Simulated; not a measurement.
# Phonon spectrum of ZrOF2

Level of theory: DFT PBE, scalar-relativistic, plane waves, PAW. Plane waves to 420 eV; Γ-centred k mesh 6×6×4; fixed occupations. No spin polarisation. Phonons by linear response, acoustic sum rule imposed.

The cell, relaxed at this level:
```
CELL_PARAMETERS angstrom
3.90887 0.00000 0.00000
0.00000 4.23058 0.00000
0.00000 0.00000 8.44609
ATOMIC_POSITIONS crystal
Zr 0.00000 0.46790 0.43316
Zr 0.00000 0.53210 0.93316
O 0.50000 0.41557 0.46033
O 0.50000 0.58443 0.96033
F 0.00000 0.04292 0.91846
F 0.00000 0.95708 0.41846
F 0.00000 0.52587 0.68779
F 0.00000 0.47413 0.18779
```

It was reached by relaxing an invented guess, and it needn't be the stable form of this composition. The q mesh is coarse, so values between its points are rough.

Force constants from linear response on a 2×2×1 q mesh.

(1) Is the structure dynamically stable on this mesh?

(2) Give the frequencies (cm⁻¹; i marks imaginary ones) at the irreducible q points, in fractions of the reciprocal vectors, the Γ row without the LO field.

Answers

(1) Yes, on this mesh: no mode is imaginary. Between the mesh points the interpolation dips to 16i cm⁻¹.

(2)
| q | star | frequencies |
| --- | --- | --- |
| 0.000 0.000 0.000 | 1 | 0 0 0 43 64 109 130 135 143 171 173 175 181 183 197 228 265 365 415 419 423 440 445 571 |
| 0.000 -0.500 0.000 | 1 | 36 42 64 94 106 160 167 175 181 186 194 194 198 210 251 301 333 367 417 435 439 459 568 600 |
| -0.500 0.000 0.000 | 1 | 20 31 51 76 133 135 149 161 171 183 186 221 229 263 281 310 402 403 409 410 432 477 850 874 |
| -0.500 -0.500 0.000 | 1 | 42 43 52 67 76 122 161 182 219 227 255 260 280 284 307 316 400 401 409 447 476 493 839 849 |

Run time: the PBE phonon run behind this took 15 min of wall time on one thread of AMD EPYC 9R45 (Zen 5), with a peak memory of 2 GiB. Launch command: `dft run input.yaml --threads 1 --pin off --max-ram 2560MiB --backend cpu --events-out ev --progress --plain --runs-dir out`. The host was shared with other jobs. The program was a development build.
